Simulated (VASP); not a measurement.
# GaSb (Imm2) in VASP: notebook

Aim: see how the results for GaSb move with the level of theory and the settings. Levels: r2SCAN, PBE. Tasks: single point.

Everything below comes from runs of VASP 6.6.1. Logs are shortened: lines on timing, memory, paths and dates and some standing lists are left out, and cuts for length are marked.

**1. The cell of the first run**

The structure is orthorhombic, space group Imm2 (No. 44). The conventional cell has a = 4.228 Å, b = 4.444 Å, c = 6.132 Å, α = 90.00°, β = 90.00°, γ = 90.00°. Ga (site symmetry mm2) is surrounded by 4 Sb at 2.64 to 2.68 Å. Sb (site symmetry mm2) is surrounded by 4 Ga at 2.64 to 2.68 Å.

The cell was built by a generator and needn't be a form met in nature.

**2. Single point, r2SCAN (shear_xy strain -5.0%)**

File POSCAR:

```
GaSb
1.0
   -0.0763403821      3.0658787992      3.0658787992
    3.0658787992     -0.0763403821      3.0658787992
    2.9895384171      2.9895384171      0.0000000000
Ga Sb
1 1
Direct
   -0.0033109207     -0.0033109207      0.0033109207
    0.2533109207      0.2533109207      0.2466890793
```

File INCAR.step1:

```
SYSTEM = GaSb
  PREC = Accurate
  ENCUT = 520
  ISMEAR = -1
  SIGMA = 0.02
  LREAL = .False.
  LASPH = .True.
  NELM = 60
  NBANDS = 16
  GGA = PE
  ALGO = Normal
  EDIFF = 1E-4
  LWAVE = .True.
  LCHARG = .False.
```

File INCAR.step2:

```
SYSTEM = GaSb
  PREC = Accurate
  ENCUT = 520
  EDIFF = 1E-7
  ISMEAR = -1
  SIGMA = 0.02
  LREAL = .False.
  LASPH = .True.
  NELM = 60
  ALGO = Normal
  ISIF = 2
  LWAVE = .False.
  LCHARG = .False.
  METAGGA = R2SCAN
  LMIXTAU = .True.
  NBANDS = 16
  ISTART = 1
```

File KPOINTS:

```
regular mesh
0
Gamma
  8 8 8
  0 0 0
```

Potentials or basis: VASP PAW PBE potentials, release 64 (Ga_d, Sb).

Command:

```console
$ cat potpaw_PBE.64/Ga_d/POTCAR potpaw_PBE.64/Sb/POTCAR > POTCAR
$ cp INCAR.step1 INCAR
$ mpirun -np 1 vasp_std > vasp.out
$ cp INCAR.step2 INCAR
$ mpirun -np 1 vasp_std > vasp.out
```

OUTCAR:

```text
SYSTEM = GaSb
   PREC = Accurate
   ENCUT = 520
   EDIFF = 1E-7
   ISMEAR = -1
   LREAL = .False.
   LASPH = .True.
   NELM = 60
   ISIF = 2
   METAGGA = R2SCAN
   ISTART = 1

 ion  position               nearest neighbor table
   1  0.997  0.997  0.003-   2 2.64   2 2.64   2 2.68   2 2.68
   2  0.253  0.253  0.247-   1 2.64   1 2.64   1 2.68   1 2.68

  LATTYP: Found a body centered orthorhombic cell.
 ALAT       =     4.2278457747
 B/A-ratio  =     1.0510716850
 C/A-ratio  =     1.4503266971

  Lattice vectors:

 A1 = (   0.0763403821,  -3.0658787992,  -3.0658787992)
 A2 = (  -0.0763403821,   3.0658787992,  -3.0658787992)
 A3 = (   3.0658787992,  -0.0763403821,   3.0658787992)

Analysis of symmetry for initial positions (statically):
=====================================================================
 Subroutine PRICEL returns:
 Original cell was already a primitive cell.

 Routine SETGRP: Setting up the symmetry group for a
 body centered orthorhombic supercell.

 Subroutine GETGRP returns: Found  4 space group operations
 (whereof  4 operations were pure point group operations)
 out of a pool of  8 trial point group operations.

The static configuration has the point symmetry C_2v.

Analysis of symmetry for dynamics (positions and initial velocities):
=====================================================================
 Subroutine PRICEL returns:
 Original cell was already a primitive cell.

 Routine SETGRP: Setting up the symmetry group for a
 body centered orthorhombic supercell.

 Subroutine GETGRP returns: Found  4 space group operations
 (whereof  4 operations were pure point group operations)
 out of a pool of  8 trial point group operations.

The dynamic configuration has the point symmetry C_2v.

 Subroutine INISYM returns: Found  4 space group operations
 (whereof  4 operations are pure point group operations),
 and found     1 'primitive' translations

----------------------------------------------------------------------------------------

                                     Primitive cell

  volume of cell :      57.6004

  direct lattice vectors                    reciprocal lattice vectors
    -0.076340382  3.065878799  3.065878799    -0.159123209  0.159123209  0.163085377
     3.065878799 -0.076340382  3.065878799     0.159123209 -0.159123209  0.163085377
[... 83 lines left out ...]
   ENCUT  =  520.0 eV  38.22 Ry    6.18 a.u.   8.06  8.06  7.86*2*pi/ulx,y,z
   NELM   =     60;   NELMIN=  2; NELMDL=  0     # of ELM steps
   EDIFF  = 0.1E-06   stopping-criterion for ELM
   LREAL  =      F    real-space projection
   EDIFFG = 0.1E-05   stopping-criterion for IOM
   NSW    =      0    number of steps for IOM
   IBRION =     -1    ionic relax: 0-MD 1-quasi-New 2-CG
   NFREE  =      0    steps in history (QN), initial steepest desc. (CG)
   ISIF   =      2    stress and relaxation
   ISYM   =      2    0-nonsym 1-usesym 2-fastsym
   POTIM  = 0.5000    time-step for ionic-motion
   TEBEG  =    0.0;   TEEND  =   0.0 temperature during run
   PSTRESS=    0.0 pullay stress
   NELECT =      18.0000    total number of electrons
   NUPDOWN=      -1.0000    fix difference up-down
   EMIN   =  10.00;   EMAX   =-10.00  energy-range for DOS
   EFERMI =   0.00;   METHOD = LEGACY
   ISMEAR =    -1;   SIGMA  =   0.02  broadening in eV -4-tet -1-fermi 0-gaus
   EFERMI_NEDOS =   21; number of points for ismear=-14 and -15
   IALGO  =     38    algorithm
   IMIX   =      4    mixing-type and parameters
     AMIX     =   0.40;   BMIX     =  1.00
     AMIX_MAG =   1.60;   BMIX_MAG =  1.00
  volume/ion in A,a.u.               =      28.80       194.35
  Fermi-wavevector in a.u.,A,eV,Ry     =   1.110940  2.099372 16.792132  1.234187
  Thomas-Fermi vector in A             =   2.247497
   LORBIT       =      0    0 simple, 1 ext, 2 COOP (PROOUT), +10 PAW based schemes
   METAGGA = R2SCAN    functional components
   LHFCALC =     F    Hartree Fock is set to
   AEXX    =    0.0000 exact exchange contribution
   IVDW    =     0    specifies the selected vdW correction
   LEPSILON=     F    determine dielectric tensor
   LRPA    =     F    only Hartree local field effects (RPA)
 non-spin polarized calculation
  energy-cutoff  :      520.00
  volume of cell :       57.60
 maximum number of plane-waves:      1572
   NGX = 17   NGY = 17   NGZ = 15

 number of electron      18.0000001 magnetization

 Free energy of the ion-electron system (eV)
  ---------------------------------------------------
  ext. energy  EPLUGINS =         0.00000000
  ---------------------------------------------------
  free energy    TOTEN  =       -37.58104696 eV

  energy without entropy =      -37.58103564  energy(sigma->0) =      -37.58104130

 E-fermi :   4.9128     XC(G=0):  -9.6939

 val. band max:        4.8260541952   @ k =   0.0000   0.0000   0.0000
 cond. band min:       5.0027709765   @ k =   0.0000   0.0000   0.0000
 fundamental gap:      0.1767167813
 Fermi energy:         4.9127776153

 k-point     1 :       0.0000    0.0000    0.0000
  band No.  band energies     occupation
      1     -10.8638      2.00000
      2     -10.8635      2.00000
      3     -10.8633      2.00000
      4     -10.8084      2.00000
      5     -10.8075      2.00000
      6      -7.2636      2.00000
[... 433 lines left out ...]
      3     -10.8553      2.00000
      4     -10.8104      2.00000
      5     -10.8071      2.00000
      6      -6.6816      2.00000
[... 8 lines left out ...]
     15      13.1726      0.00000
     16      13.6961      0.00000

 [... further k-points ...]

------------------------ aborting loop because EDIFF is reached ----------------------------------------

  FORCE on cell =-STRESS in cart. coord.  units (eV):
  Direction    XX          YY          ZZ          XY          YZ          ZX
  --------------------------------------------------------------------------------------
  -------------------------------------------------------------------------------------
  Total        0.0847117      0.0847117      0.0304173      0.7865454      0.0000000      0.0000000
  in kB        2.3562876      2.3562876      0.8460676     21.8780599      0.0000000      0.0000000
  external PRESSURE =       1.8528809 kB  Pullay stress =       0.0000000 kB

 VOLUME and BASIS-vectors are now :
 -----------------------------------------------------------------------------
  energy-cutoff  :      520.00
  volume of cell :       57.60
      direct lattice vectors                 reciprocal lattice vectors
    -0.076340382  3.065878799  3.065878799    -0.159123209  0.159123209  0.163085377
     3.065878799 -0.076340382  3.065878799     0.159123209 -0.159123209  0.163085377
     2.989538417  2.989538417  0.000000000     0.167249900  0.167249900 -0.163085377

 POSITION                                       TOTAL-FORCE (eV/Angst)
 -----------------------------------------------------------------------------------
      2.98954      2.98954      6.11146        -0.000000     -0.000000     -0.008324
      1.49477      1.49477      1.55324         0.000000      0.000000      0.008324
 -----------------------------------------------------------------------------------
    total drift:                                0.000026      0.000026     -0.000032

  FREE ENERGIE OF THE ION-ELECTRON SYSTEM (eV)
  ---------------------------------------------------
  free  energy   TOTEN  =       -37.5810469560 eV

  energy  without entropy=      -37.5810356359  energy(sigma->0) =      -37.58104130
```

OSZICAR.step1:

```text
N       E                     dE             d eps       ncg     rms          rms(c)
DAV:   1     0.831555703272E+02    0.83156E+02   -0.85910E+03  3096   0.137E+03
DAV:   2    -0.920892568442E+00   -0.84076E+02   -0.81044E+02  3600   0.299E+02
DAV:   3    -0.727530630097E+01   -0.63544E+01   -0.63384E+01  3584   0.653E+01
DAV:   4    -0.738697725321E+01   -0.11167E+00   -0.11166E+00  3912   0.967E+00
DAV:   5    -0.738961577893E+01   -0.26385E-02   -0.26384E-02  3832   0.131E+00    0.316E+00
DAV:   6    -0.734554858124E+01    0.44067E-01   -0.62966E-02  4336   0.388E+00    0.189E+00
DAV:   7    -0.733244804586E+01    0.13101E-01   -0.39662E-02  3616   0.158E+00    0.345E-01
DAV:   8    -0.733343092750E+01   -0.98288E-03   -0.47011E-03  3936   0.761E-01    0.874E-02
DAV:   9    -0.733390420552E+01   -0.47328E-03   -0.68666E-04  3608   0.203E-01    0.330E-02
DAV:  10    -0.733393602566E+01   -0.31820E-04   -0.35116E-05  3168   0.391E-02
   1 F= -.73339360E+01 E0= -.73338932E+01  d E =-.856536E-04
```

It took 3.5 min on 1 thread of Intel Xeon Platinum 8559C (Emerald Rapids), shared host; peak memory 0.24 GiB.

What came out:

* Free energy: -37.5810 eV
* Pressure: 0.2 GPa
* Largest force: 0.008 eV/Å
* Band gap on the k mesh: 0.18 eV, direct

Forces on the atoms (eV/Å):
```
Ga   0.000  0.000 -0.008
Sb   0.000  0.000  0.008
```

Levels at points of the mesh, in eV from the valence-band top:
| k point | band 6 | band 7 | band 8 | band 9 | band 10 | band 11 | band 12 | band 13 |
| --- | --- | --- | --- | --- | --- | --- | --- | --- |
| (0.00, 0.00, 0.00) | -12.09 | -0.38 | -0.27 | 0.00 | 0.18 | 2.58 | 2.86 | 3.00 |
| (0.50, 0.00, 0.00) | -10.48 | -6.78 | -1.36 | -1.20 | 0.70 | 3.85 | 3.98 | 6.86 |
| (0.50, 0.50, 0.00) | -9.51 | -7.22 | -3.13 | -2.60 | 0.70 | 1.53 | 8.89 | 9.17 |
| (0.00, 0.00, 0.50) | -10.28 | -6.72 | -1.58 | -1.46 | 0.23 | 3.67 | 3.78 | 6.59 |
| (0.50, 0.00, 0.50) | -9.50 | -7.22 | -2.87 | -2.87 | 0.92 | 1.29 | 8.85 | 8.88 |

Caveat: the PAW data sets were made with another functional, which shifts forces and pressure a little; spin-orbit coupling is left out, which moves the levels of the heavy elements.

**3. Single point, r2SCAN (shear_111 strain -0.6%)**

File POSCAR:

```
GaSb
1.0
   -0.0118547314      3.0540240678      3.0540240678
    3.0540240678     -0.0118547314      3.0540240678
    3.0540240678      3.0540240678     -0.0118547314
Ga Sb
1 1
Direct
   -0.0002630132     -0.0002630132     -0.0002630132
    0.2502630132      0.2502630132      0.2502630132
```

File INCAR.step1:

```
PREC = Accurate
ENCUT = 520
ISMEAR = -1
SIGMA = 0.02
LREAL = F
LASPH = T
NELM = 80
NBANDS = 16
GGA = PE
ALGO = Normal
EDIFF = 1E-4
LWAVE = T
LCHARG = F
```

File INCAR.step2:

```
PREC = Accurate
ENCUT = 520
EDIFF = 1E-7
ISMEAR = -1
SIGMA = 0.02
LREAL = F
LASPH = T
NELM = 80
ALGO = Normal
ISIF = 2
LWAVE = F
LCHARG = F
METAGGA = R2SCAN
LMIXTAU = T
NBANDS = 16
ISTART = 1
```

File KPOINTS:

```
Automatic mesh
0
Gamma
  8 8 8
```

Potentials or basis: VASP PAW PBE potentials, release 64 (Ga_d, Sb).

Command:

```console
$ cat potpaw_PBE.64/Ga_d/POTCAR potpaw_PBE.64/Sb/POTCAR > POTCAR
$ cp INCAR.step1 INCAR
$ mpirun -np 1 vasp_std > vasp.out
$ cp INCAR.step2 INCAR
$ mpirun -np 1 vasp_std > vasp.out
```

Run time: 1.8 min. Hardware: 1 thread of Intel Xeon Platinum 8559C (Emerald Rapids), shared host; peak memory 0.22 GiB.

It converged, with:

```
Free energy            : -37.5997 eV
Pressure               : 0.4 GPa
Band gap on the k mesh : 0.41 eV, direct
```

Stress tensor (GPa, compression positive):
```
0.42 0.17 0.17
0.17 0.42 0.17
0.17 0.17 0.42
```

Levels at points of the mesh, in eV from the valence-band top:
| k point | band 7 | band 8 | band 9 | band 10 | band 11 | band 12 |
| --- | --- | --- | --- | --- | --- | --- |
| (0.00, 0.00, 0.00) | -0.04 | -0.04 | 0.00 | 0.41 | 2.93 | 2.93 |
| (0.50, 0.00, 0.00) | -6.61 | -1.24 | -1.22 | 0.67 | 3.98 | 4.00 |
| (0.50, 0.50, 0.00) | -7.07 | -2.74 | -2.70 | 1.09 | 1.45 | 9.21 |
| (0.50, 0.50, 0.50) | -6.60 | -1.27 | -1.27 | 0.60 | 3.96 | 3.96 |

Caveat: the PAW data sets were made with another functional, which shifts forces and pressure a little; spin-orbit coupling is left out, which moves the levels of the heavy elements. A k mesh can miss the band edges.

**4. Single point, PBE (shear_xy strain -5.0%)**

File INCAR:

```
SYSTEM = GaSb
PREC = Accurate ; ENCUT = 520
EDIFF = 1E-6 ; ISMEAR = -1
SIGMA = 0.02 ; LREAL = .False.
LASPH = .True. ; NELM = 60
ALGO = Normal ; ISIF = 2
LWAVE = .False. ; LCHARG = .False.
GGA = PE ; NBANDS = 16
```

File KPOINTS:

```
Automatic mesh
0
Gamma
  8 8 8
  0 0 0
```

File POSCAR:

```
GaSb
1.0
   -0.0763403821      3.0658787992      3.0658787992
    3.0658787992     -0.0763403821      3.0658787992
    2.9895384171      2.9895384171      0.0000000000
Ga Sb
1 1
Direct
   -0.0033109207     -0.0033109207      0.0033109207
    0.2533109207      0.2533109207      0.2466890793
```

Command:

```console
$ cat potpaw_PBE.64/Ga_d/POTCAR potpaw_PBE.64/Sb/POTCAR > POTCAR
$ mpirun -np 1 vasp_std > vasp.out
```

Wall time 43 s (1 thread of Intel Xeon Platinum 8559C (Emerald Rapids), shared host); peak memory 0.23 GiB.

Results (log left out):

- Free energy: -7.3340 eV
- Pressure: 2.1 GPa
- Largest force: 0.051 eV/Å
- Band gap on the k mesh: 0.08 eV, indirect (least direct gap 0.11 eV)

Forces in eV/Å, atoms in the order of the input:
```
Ga   0.000  0.000 -0.051
Sb   0.000  0.000  0.051
```

Stress tensor (GPa, compression positive):
```
2.14 2.02 0.00
2.02 2.14 0.00
0.00 0.00 2.06
```

Levels at points of the mesh, in eV from the valence-band top:
| k point | band 5 | band 6 | band 7 | band 8 | band 9 | band 10 | band 11 | band 12 | band 13 | band 14 |
| --- | --- | --- | --- | --- | --- | --- | --- | --- | --- | --- |
| (0.00, 0.00, 0.00) | -15.06 | -11.52 | -0.26 | -0.25 | 0.00 | 0.11 | 2.49 | 2.76 | 2.91 | 5.74 |
| (0.50, 0.00, 0.00) | -15.06 | -10.00 | -6.44 | -1.19 | -1.03 | 0.52 | 3.70 | 3.83 | 6.51 | 8.85 |
| (0.50, 0.50, 0.00) | -15.05 | -9.10 | -6.87 | -2.88 | -2.37 | 0.63 | 1.39 | 8.44 | 8.69 | 9.93 |
| (0.00, 0.00, 0.50) | -15.06 | -9.81 | -6.39 | -1.39 | -1.28 | 0.08 | 3.51 | 3.64 | 6.27 | 9.21 |
| (0.50, 0.00, 0.50) | -15.05 | -9.08 | -6.86 | -2.64 | -2.63 | 0.82 | 1.18 | 8.39 | 8.43 | 9.98 |

Caveat: spin-orbit coupling is left out, which moves the levels of the heavy elements. A k mesh can miss the band edges.

**5. Summary**

```csv
level,cell,gap on the mesh (eV),pressure (GPa),largest force (eV/Å)
r2SCAN,shear_xy strain -5.0%,0.18,0.2,0.01
r2SCAN,shear_111 strain -0.6%,0.41,0.4,-
PBE,shear_xy strain -5.0%,0.08,2.1,0.05
```

Alike in all rows: task single point; potentials or basis VASP PAW PBE potentials, release 64 (Ga_d, Sb); no spin polarisation; k mesh 8 × 8 × 8; cutoff (eV) 520; smearing fermi-dirac 0.02 eV.

Caveats: spin-orbit coupling is left out, which moves the levels of the heavy elements; the PAW data sets were made with another functional, which shifts forces and pressure a little (some runs).

Total energies depend on the potentials used, so only differences within one code and one set of settings carry meaning.
